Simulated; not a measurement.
Method: DFT PBE, scalar-relativistic, plane waves, PAW. Cutoff 420 eV, Γ-centred meshes of about 0.25 Å⁻¹ or finer for metals and 0.3 Å⁻¹ for insulators (2π included), Gaussian smearing. No spin polarisation.

Structures of Be4ZnSe, relaxed with PBE:

A.

```
Be Zn Se
1.0
     3.36740    0.00000    0.00000
     0.00000    3.56423    0.00000
     0.00000    0.00000    6.35805
Be Zn Se
4 1 1
Cartesian
  0.0000 1.7821 1.7267
  1.6837 1.7821 3.0985
  1.6837 0.0000 1.5496
  0.0000 1.7821 4.7634
  0.0000 0.0000 3.2673
  0.0000 0.0000 6.2581
```

B.

```
Be Zn Se
1.0
     3.76364    0.00000    0.00000
    -1.88182    3.25941    0.00000
     0.00000    0.00000    6.75464
Be Zn Se
4 1 1
Direct
  0.33333 0.66667 0.50000
  0.33333 0.66667 0.00000
  0.00000 0.00000 0.35298
  0.00000 0.00000 0.64702
  0.66667 0.33333 0.50000
  0.00000 0.00000 0.00000
```

With PBE the energies per atom relative to A are: B −25 meV.

Question: What do the differences become with r2SCAN (500 eV) at these PBE geometries?

Answer: The order stays B < A.

| cell | group | coarse PBE screen (meV/atom, to 10) | PBE, fine mesh (meV/atom) | r2SCAN at the PBE cell (meV/atom) | r2SCAN pressure (GPa) | gap PBE (eV) | gap r2SCAN (eV) |
| --- | --- | --- | --- | --- | --- | --- | --- |
| A | Pmm2 | 0 | 0 | 0 | -0.7 | 0.00 | 0.00 |
| B | P-6m2 | -20 | -25 | -51 | -0.8 | 0.00 | 0.00 |

Energies count from A, gaps are read on the mesh, and pressure is positive in compression.

Even the lowest cell shown lies +0.19 eV/atom against the elements' standard structures at this level. For metals, differences of a few meV/atom aren't resolved. Cells relaxed within their symmetry can be saddle points.

Wall-clock times with 6 atoms in the input, where recorded: r2SCAN single point (2 runs), 58 to 96 s each; PBE cell relaxation (2 runs), 2.2 to 5.4 min each. They ran on one thread of Intel Xeon at 2.5 GHz (Skylake/Cascade Lake). Launch command: `dft run input.yaml --threads 1 --pin off --max-ram 2560MiB --backend cpu --events-out ev --progress --plain --runs-dir out`. The times give a sense of scale, and aren't a controlled comparison. The hosts were shared with other jobs. The program was a development build.
